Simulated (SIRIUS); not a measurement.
# CuO: single point with PBE

The system is CuO.

```
CELL_PARAMETERS angstrom
2.55255 0.00000 0.00000
0.00000 2.55255 0.00000
0.00000 0.00000 2.55255
ATOMIC_POSITIONS crystal
Cu 0.96113 0.02307 0.98562
O 0.47079 0.49919 0.52579
```

The cell comes from a database or a generator and needn't be the stable form of this composition.

The cell isn't the ideal one: atoms moved at random.

```json
{"Program": "SIRIUS 7.12.0", "Task": "single point", "Functional": "PBE", "Potentials or basis": "all-electron FP-LAPW", "Cutoff": "290 eV", "Basis": "apw+lo standard", "k mesh": "10 × 10 × 10", "Occupations": "fermi-dirac, width 0.05 eV", "Spin": "no spin polarisation"}
```

| Property | Result |
| --- | --- |
| Largest force | 0.278 eV/Å |
| Band gap on the k mesh | none (metal or under the smearing width) |
| All electrons inside the program's atomic spheres | Cu 28.10; O 6.95 (radii Cu 2.34, O 1.56 bohr) |

Forces in eV/Å, atoms in the order of the input:
```
Cu   0.063 -0.148  0.222
O   -0.065  0.150 -0.225
```

Levels at points of the mesh, in eV from the Fermi level:
```tsv
k point	band 11	band 12	band 13	band 14	band 15	band 16
(0.00, 0.00, 0.00)	-1.73	-1.59	-1.55	1.22	15.93	16.09
(0.50, 0.00, 0.00)	-1.24	0.35	0.45	6.98	8.60	17.85
(0.00, 0.50, 0.00)	-1.23	0.35	0.46	6.96	8.61	17.83
(0.50, 0.50, 0.00)	-2.24	-1.26	-0.90	5.52	12.11	12.14
(0.00, 0.00, 0.50)	-1.21	0.40	0.43	6.93	8.64	17.80
(0.50, 0.00, 0.50)	-2.24	-1.25	-0.90	5.48	12.10	12.18
(0.00, 0.50, 0.50)	-2.25	-1.24	-0.89	5.46	12.07	12.21
(0.50, 0.50, 0.50)	0.29	0.31	0.36	7.06	7.15	7.20
```

Wall time 12 min on 1 thread of Arm Neoverse N1, on a shared host, peak memory 1.9 GiB.

Caveat: an odd number of electrons without spin polarisation forces a metal; a magnetic or distorted state may lie lower; the run has no spin polarisation; semilocal functionals often make such compounds metallic where correlation or magnetic order opens a gap, which also shifts bond lengths.
